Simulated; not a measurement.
Computed with DFT PBE, scalar-relativistic, plane waves, PAW. All cells share a 420 eV cutoff and Γ-centred k meshes spaced at most about 0.3 Å⁻¹ (about 0.25 or finer for metals, 2π included). No spin polarisation.

These are static total energies at zero pressure.

Two relaxed structures of Sn2TeAs4:

A. Space group P-42m (No. 111), tetragonal, a = 5.785 Å, c = 5.997 Å. Sn has 4 As at 2.69 Å; Te has 4 As at 2.88 Å; As is surrounded by 2 Sn at 2.69 Å, 1 Te at 2.88 Å, 1 As at 3.08 Å and 2 As at 3.43 Å.

B. Space group R-3m (No. 166), trigonal, a = 4.074 Å, c = 35.631 Å. Sn has 6 As at 2.87–2.92 Å; Te has 6 As at 2.97 Å; around As on its first site lie 3 As at 2.78 Å and 3 Sn at 2.92 Å; As on its second site has 3 Sn at 2.87 Å and 3 Te at 2.97 Å.

**Question.** Which would you expect to be lower, and how large is the difference?

**Answer.** B is lower, by 37 meV/atom. A has space group P-42m (No. 111), 28.7 Å³/atom and no gap on its mesh; B has space group R-3m (No. 166), 24.4 Å³/atom and no gap. Counting As atoms around Sn and Te (those within 1.25 times the shortest such distance or 1.15 times the sum of covalent radii, 1.27 where that leaves under three), A has Sn 4, Te 4 and B has Sn 6, Te 6. The denser one is the lower, and pressure would at first widen the difference. Even the lower one lies +0.07 eV/atom against the reference forms of the elements (uncorrected), so neither is stable at this level. Both come from invented guesses. The lowest form computed isn't among them: it has space group Fmm2 (No. 42), 34.8 Å³/atom and lies 36 meV/atom below the best shown.

These runs have no spin–orbit coupling, which can matter for Te. The zero gap of P-42m may come from the functional, which often closes small gaps. Cells relaxed within their symmetry can be saddle points. Some candidate types were left out of the draw beforehand, so a known form may be missing.
